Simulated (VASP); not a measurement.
A run of VASP 6.6.1:

Contents of POSCAR:

```
CsBr
1.0
    0.0000000000      4.3278603125      4.0917654463
    4.3278603125      0.0000000000      4.0917654463
    4.3278603125      4.3278603125      0.0000000000
Cs Br
1 1
Direct
    0.0000000000      0.0000000000      0.0000000000
    0.2500000000      0.2500000000      0.2500000000
```

INCAR.step1

```
PREC = Accurate ; ENCUT = 520
ISMEAR = 0 ; SIGMA = 0.01
LREAL = F ; LASPH = T
NELM = 100 ; NBANDS = 15
GGA = PE ; ALGO = Normal
EDIFF = 1E-4 ; LWAVE = T
LCHARG = F
```

The input INCAR.step2:

```
PREC = Accurate ; ENCUT = 520
EDIFF = 1E-6 ; ISMEAR = 0
SIGMA = 0.01 ; LREAL = F
LASPH = T ; NELM = 100
ALGO = Normal ; ISIF = 2
LWAVE = F ; LCHARG = F
METAGGA = R2SCAN ; LMIXTAU = T
NBANDS = 15 ; ISTART = 1
```

The input KPOINTS:

```
Automatic mesh
0
Gamma
  6 6 6
```

Potentials or basis: VASP PAW PBE potentials, release 64 (Cs_sv, Br).

Run with:

```bash
$ cat potpaw_PBE.64/Cs_sv/POTCAR potpaw_PBE.64/Br/POTCAR > POTCAR
$ cp INCAR.step1 INCAR
$ mpirun -np 1 vasp_std > vasp.out
$ cp INCAR.step2 INCAR
$ mpirun -np 1 vasp_std > vasp.out
```

Hardware: 1 thread of Intel(R) Xeon(R) 6975P-C (Granite Rapids) (shared host).

Problem. How long does it take, and how much memory?

Solution. Run time: 2.8 min on 1 thread of Intel(R) Xeon(R) 6975P-C (Granite Rapids), on a shared host, peak memory 0.39 GiB. Counts: scf iterations 14, k points 30.
